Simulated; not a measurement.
Zn₂BrN, single point

Zn₂BrN is taken as a randomly packed, unrelaxed cell, 16 atoms in the cell.

Computed with a development build ahead of 0.2.0, DFT, r2SCAN, PAW, plane waves, scalar-relativistic.

Input file:

```yaml
crystal:
  lattice:
    - [6.115954, 0.052328, -0.387713]
    - [0.450252, 7.484395, 0.459712]
    - [-0.343352, 0.088219, 7.137901]
  atoms:
    - { symbol: Br, position: [0.397063, 0.908632, 0.209673] }
    - { symbol: Br, position: [0.056628, 0.151941, 0.895368] }
    - { symbol: Br, position: [0.597195, 0.115325, 0.930398] }
    - { symbol: Br, position: [0.114317, 0.197688, 0.310607] }
    - { symbol: Zn, position: [0.862774, 0.88484, 0.339444] }
    - { symbol: Zn, position: [0.580505, 0.281207, 0.369431] }
    - { symbol: Zn, position: [0.915242, 0.791561, 0.961892] }
    - { symbol: Zn, position: [0.400279, 0.654852, 0.924229] }
    - { symbol: Zn, position: [0.121348, 0.46973, 0.656195] }
    - { symbol: Zn, position: [0.687431, 0.656218, 0.625199] }
    - { symbol: Zn, position: [0.193276, 0.573921, 0.26723] }
    - { symbol: Zn, position: [0.801599, 0.429971, 0.057078] }
    - { symbol: "N", position: [0.333169, 0.341307, 0.056851] }
    - { symbol: "N", position: [0.345552, 0.177985, 0.626665] }
    - { symbol: "N", position: [0.050794, 0.916339, 0.664522] }
    - { symbol: "N", position: [0.296774, 0.783273, 0.522694] }
hamiltonian:
  xc: r2scan
  pseudopotentials: { kind: paw }
basis:
  ecutwfc: 500
kpoints:
  mp_grid: { grid: [2, 2, 2] }
scf:
  occupations: { method: gaussian, width: 0.05 }
  lower_state_search: "off"
  n_extra_bands: 2
  max_iter: 100
output:
  forces: true
  stress: true
```

Command:
```sh
dft run input.yaml --threads 2 --pin off --max-ram 5120MiB --backend cpu --events-out ev --progress --plain --runs-dir out
```

Output (shortened):

```
scf.n_extra_bands = 2 over 72 filled bands (N_el = 144.0): the run solves 74 bands
Pseudopotentials: kind: paw
Pseudopotential: Br, paw, valence charge 7, recommended cutoff 500 eV (meta_gga), Br.paw
Pseudopotential: Zn, paw, valence charge 12, recommended cutoff 500 eV (meta_gga), Zn.paw
Pseudopotential: N, paw, valence charge 5, recommended cutoff 500 eV (meta_gga), N.paw
Functional definition: r2SCAN
Crystal: 16 atoms, lattice volume = 325.296 Å³
Basis set: ecut = 500 eV, 8237 PW (Γ), exchange–correlation on 180×240×216 points (64 copies of the dense FFT grid, shifted against one another)
Bands: 74, of which v1, the nominal top of the filled ones, is band 72 counted from 1 (71 counted from 0)
Symmetry: 1 space group operations
Space group: P1 (ITA 1), of the structure as read, at distance tolerance 6.9e-5 Å
k-points: 8
Non-local potential: Br, projectors of the file, l = 0: 2, l = 1: 2, l = 2: 2
Non-local potential: Zn, projectors of the file, l = 0: 2, l = 1: 2, l = 2: 3, l = 3: 1
Non-local potential: N, projectors of the file, l = 0: 2, l = 1: 2, l = 2: 1
PAW frozen core: Br, regenerated for the run's functional (the file was generated under x = pbe(κ = 0.804, μ = 0.2195149727645171), c = pbe(β = 0.06672455060314922))
PAW frozen core: Zn, regenerated for the run's functional (the file was generated under x = pbe(κ = 0.804, μ = 0.2195149727645171), c = pbe(β = 0.06672455060314922))
PAW frozen core: N, regenerated for the run's functional (the file was generated under x = pbe(κ = 0.804, μ = 0.2195149727645171), c = pbe(β = 0.06672455060314922))
Initial density: superposition of atomic densities (neutral atoms: chi_scale 0, normalization atom), corrected by the library's trained network
Initial wavefunctions: pseudopotential atomic-orbital guess
Functional: x = r2scan, c = r2scan; τ floored in thin density (d = 2e-4 eV/Å³)
SCF iter   1: F=-39294.324617 eV  HF=-39294.880060 eV  |F-HF|=5.55e-1  |Δ(HF+E_count)|=         —  Δρ=1.76e-2  dr2=7.89e-1  dr2_τ=4.58e-2  ethr=1.77e-3  ⟨swp⟩=6.0  Hψ=2370  notcnv=0
preconditioner: auto → LDOS  [insulator: Δε(μ)=0.057 eV  Ē_g=7.050 eV  σ=0.050 eV  W_gap=0.57  n_scr=76 (ndim 8)  ℏωp=24.7 eV  f_vac=0.024  D(μ)=10.14/eV (n_scr^D=76)  ε∞_Penn≈13.3  β→1.0]
SCF iter   2: F=-39293.816906 eV  HF=-39295.218979 eV  |F-HF|=1.40e0  |Δ(HF+E_count)|=   3.39e-1  Δρ=1.92e-2  dr2=7.88e-1  dr2_τ=1.27e-2  ethr=5.48e-4  ⟨swp⟩=2.0  Hψ=1328  notcnv=0
SCF iter   3: F=-39294.749696 eV  HF=-39294.816018 eV  |F-HF|=6.63e-2  |Δ(HF+E_count)|=   4.03e-1  Δρ=3.18e-3  dr2=7.03e-2  dr2_τ=6.48e-4  ethr=5.47e-4  ⟨swp⟩=2.0  Hψ=1304  notcnv=0
SCF iter   4: F=-39294.788762 eV  HF=-39294.807736 eV  |F-HF|=1.90e-2  |Δ(HF+E_count)|=   8.28e-3  Δρ=1.72e-3  dr2=2.16e-2  dr2_τ=2.36e-4  ethr=4.89e-5  ⟨swp⟩=2.9  Hψ=1196  notcnv=0
SCF iter   5: F=-39294.801208 eV  HF=-39294.806219 eV  |F-HF|=5.01e-3  |Δ(HF+E_count)|=   1.52e-3  Δρ=1.06e-3  dr2=5.15e-3  dr2_τ=1.05e-4  ethr=1.50e-5  ⟨swp⟩=2.0  Hψ=1030  notcnv=0
SCF iter   6: F=-39294.803563 eV  HF=-39294.805769 eV  |F-HF|=2.21e-3  |Δ(HF+E_count)|=   4.50e-4  Δρ=7.13e-4  dr2=1.80e-3  dr2_τ=1.92e-5  ethr=3.58e-6  ⟨swp⟩=2.0  Hψ=1135  notcnv=0
SCF iter   7: F=-39294.805011 eV  HF=-39294.805302 eV  |F-HF|=2.91e-4  |Δ(HF+E_count)|=   4.67e-4  Δρ=2.58e-4  dr2=4.01e-4  dr2_τ=5.29e-6  ethr=1.25e-6  ⟨swp⟩=2.0  Hψ=1130  notcnv=0
SCF iter   8: F=-39294.805208 eV  HF=-39294.805291 eV  |F-HF|=8.33e-5  |Δ(HF+E_count)|=   1.08e-5  Δρ=1.17e-4  dr2=1.04e-4  dr2_τ=1.18e-6  ethr=2.78e-7  ⟨swp⟩=2.0  Hψ=772  notcnv=0
SCF iter   9: F=-39294.805264 eV  HF=-39294.805277 eV  |F-HF|=1.35e-5  |Δ(HF+E_count)|=   1.38e-5  Δρ=5.82e-5  dr2=1.64e-5  dr2_τ=2.14e-7  ethr=7.23e-8  ⟨swp⟩=2.8  Hψ=1249  notcnv=0
SCF iter  10: F=-39294.805295 eV  HF=-39294.805303 eV  |F-HF|=7.70e-6  |Δ(HF+E_count)|=   2.56e-5  Δρ=4.39e-5  dr2=7.35e-6  dr2_τ=6.25e-8  ethr=1.14e-8  ⟨swp⟩=2.0  Hψ=1105  notcnv=0
SCF iter  11: F=-39294.805299 eV  HF=-39294.805301 eV  |F-HF|=2.12e-6  |Δ(HF+E_count)|=   1.22e-6  Δρ=2.26e-5  dr2=2.56e-6  dr2_τ=2.56e-8  ethr=5.11e-9  ⟨swp⟩=2.0  Hψ=1099  notcnv=0
SCF iter  12: F=-39294.805301 eV  HF=-39294.805301 eV  |F-HF|=3.29e-7  |Δ(HF+E_count)|=   1.49e-7  Δρ=1.01e-5  dr2=4.65e-7  dr2_τ=8.09e-9  ethr=1.78e-9  ⟨swp⟩=2.0  Hψ=1106  notcnv=0
SCF iter  13: F=-39294.805301 eV  HF=-39294.805301 eV  |F-HF|=1.25e-7  |Δ(HF+E_count)|=   2.12e-9  Δρ=6.41e-6  dr2=1.77e-7  dr2_τ=2.97e-9  ethr=3.23e-10  ⟨swp⟩=2.2  Hψ=1077  notcnv=0
SCF iter  14: F=-39294.805301 eV  HF=-39294.805301 eV  |F-HF|=2.38e-8  |Δ(HF+E_count)|=   6.07e-9  Δρ=2.82e-6  dr2=3.58e-8  dr2_τ=8.09e-10  ethr=6.94e-11  ⟨swp⟩=4.0  Hψ=2325  notcnv=0
SCF 1 converged in 14 iterations: F = -39294.805301 eV  dr2 = 3.58e-8
  greatest PAW one-centre occupation: 0.987 electrons in one spin orbital (limit 2), on the Zn atom at site 8 (counted from 0), in its partial waves of l = 2
SCF converged after 14 iterations
Free energy (F): -39294.805301 eV
Harris-Foulkes:  -39294.805301 eV  (|F-HF|=2.38e-8)
Internal energy: -39294.789087 eV  (E = F + TS)
E sigma→0 (E₀):  -39294.797194 eV
Entropy (-TS):   -0.016214 eV (-1.013 meV/atom)
Fermi energy:    5.478150 eV
--- Per-component energies (eV) ---
  E_band       = -172.061837
  E_kinetic    = 2030.775674
  E_local      = -17048.764168  (includes V_loc(G=0)·N_el)
  E_nonlocal   = 5412.580883
  E_hartree    = 6973.937255
  E_xc         = -2194.885180
  E_vxc        = -1173.520888  (∫ρ·V_xc dr)
  E_paw        = -24395.469717  (= ΣΔE_a)
  E_vpaw       = -3405.886208  (= ΣTr[D̂ρ^β])
  E_aug_tail   = -0.000345  (compensation charges beyond the density's cutoff)
  E_vtau       = 64.886446  (kinetic-family band-sum trace: ∫τ·v_τ [+ j·A + Jᵃ·Aᵃ] dr)
  E_ewald      = -10070.751506
  E_core_change = -2.211983  (= ΣΔE_core)
  E_smearing   = -0.016214  (= −TS)
  E_closure    = 0.000000  (closes the sum)
  Σ components = -39294.805301   (vs F -39294.805301, Δ=0.00e0)
--- Forces (eV/Å), atoms counted from 1 ---
  atom   1  Br     0.79025653    -2.05477359     0.45264979
  atom   2  Br     0.46270866     0.61145606    -0.78747436
  atom   3  Br    -0.17655482    -0.14382224    -1.42934062
  atom   4  Br    -1.56045882     0.58280898     2.02156057
  atom   5  Zn     0.86431667    -0.16650963     0.89319595
  atom   6  Zn    -1.07869049     0.16070082     0.33556938
  atom   7  Zn     0.12839337     0.14271954    -0.59261004
  atom   8  Zn    -0.01549000    -0.75933499    -0.15361787
  atom   9  Zn     0.49063381    -0.53845139    -0.29703465
  atom  10  Zn    -0.20520142     0.23588688     0.10974258
  atom  11  Zn     0.17129621     0.25235597    -0.02284020
  atom  12  Zn    -0.31788580     0.19894542    -0.23052576
  atom  13  N      0.60764975     2.71885781     0.86895815
  atom  14  N      0.63417058     1.67169046    -1.26806400
  atom  15  N      0.03570750    -1.80883910    -0.67352004
  atom  16  N     -0.83079590    -1.10369526     0.77337094
  max |Σ_I F_I| component: 5.58e-5 eV/Å
--- Stress (GPa, compression-positive) ---
       -4.554039       1.516934      -2.044002
        1.516935      -7.834943      -0.120137
       -2.044004      -0.120137     -10.563346
  P = ⅓ Tr σ = -7.6508 GPa (-76.508 kbar)
--- Band table (eV; the first three rows and the last of 8) ---
k-point 0: bands = ["-11.8409", "-10.7747", "-10.7141", "-9.9299", "-8.8506", "-8.2038", "-7.7068", "-7.1238", "-2.1334", "-2.0526", "-2.0360", "-2.0018", "-1.9863", "-1.9497", "-1.9378", "-1.9093", "-1.8688", "-1.8607", "-1.8461", "-1.8160", "-1.8094", "-1.7946", "-1.7720", "-1.7504", "-1.7354", "-1.7126", "-1.6971", "-1.6745", "-1.6693", "-1.6541", "-1.6351", "-1.6303", "-1.6108", "-1.6025", "-1.5724", "-1.5511", "-1.5413", "-1.5247", "-1.5224", "-1.5077", "-1.4961", "-1.4786", "-1.4708", "-1.4641", "-1.4476", "-1.4156", "-1.4008", "-1.3373", "-1.0707", "-0.2512", [...]
k-point 1: bands = ["-11.7335", "-11.0023", "-10.7000", "-9.8957", "-8.7939", "-8.1403", "-7.7206", "-7.1278", "-2.1279", "-2.0573", "-2.0307", "-2.0072", "-1.9770", "-1.9429", "-1.9360", "-1.9128", "-1.8729", "-1.8653", "-1.8431", "-1.8284", "-1.8084", "-1.7888", "-1.7809", "-1.7544", "-1.7363", "-1.7207", "-1.6974", "-1.6685", "-1.6576", "-1.6513", "-1.6471", "-1.6219", "-1.6087", "-1.5890", "-1.5692", "-1.5608", "-1.5329", "-1.5297", "-1.5242", "-1.5167", "-1.4994", "-1.4868", "-1.4729", "-1.4529", "-1.4411", "-1.4167", "-1.4047", "-1.3334", "-0.9917", "-0.2762", [...]
k-point 2: bands = ["-11.8279", "-10.7716", "-10.7341", "-9.9336", "-8.8581", "-8.1904", "-7.7143", "-7.1245", "-2.1224", "-2.0524", "-2.0440", "-2.0004", "-1.9871", "-1.9459", "-1.9199", "-1.9140", "-1.8696", "-1.8488", "-1.8449", "-1.8200", "-1.8012", "-1.7833", "-1.7796", "-1.7612", "-1.7325", "-1.7224", "-1.6907", "-1.6845", "-1.6715", "-1.6485", "-1.6274", "-1.6227", "-1.6057", "-1.5859", "-1.5726", "-1.5553", "-1.5442", "-1.5302", "-1.5227", "-1.5145", "-1.5040", "-1.4855", "-1.4720", "-1.4681", "-1.4314", "-1.4138", "-1.4031", "-1.3408", "-0.8421", "-0.3220", [...]
k-point 7: bands = ["-11.5443", "-11.0067", "-10.6331", "-10.3540", "-8.7936", "-8.0266", "-7.6530", "-7.1459", "-2.1182", "-2.0782", "-2.0302", "-1.9956", "-1.9883", "-1.9653", "-1.9318", "-1.9206", "-1.9136", "-1.8821", "-1.8445", "-1.8230", "-1.8111", "-1.7868", "-1.7629", "-1.7484", "-1.7340", "-1.7189", "-1.6928", "-1.6782", "-1.6654", "-1.6548", "-1.6383", "-1.6189", "-1.6148", "-1.5888", "-1.5654", "-1.5490", "-1.5402", "-1.5197", "-1.5191", "-1.5184", "-1.5052", "-1.5015", "-1.4721", "-1.4548", "-1.4386", "-1.4144", "-1.3759", "-1.3432", "-0.9704", "-0.4876", [...]
```

One setting is poor on purpose (2 bands beyond the filled ones), but does no harm here: the energy is within 1 meV/atom of the default run's.

The run took 41 s on 2 threads of Arm Neoverse V2 (shared host), peak memory 1.3 GiB.
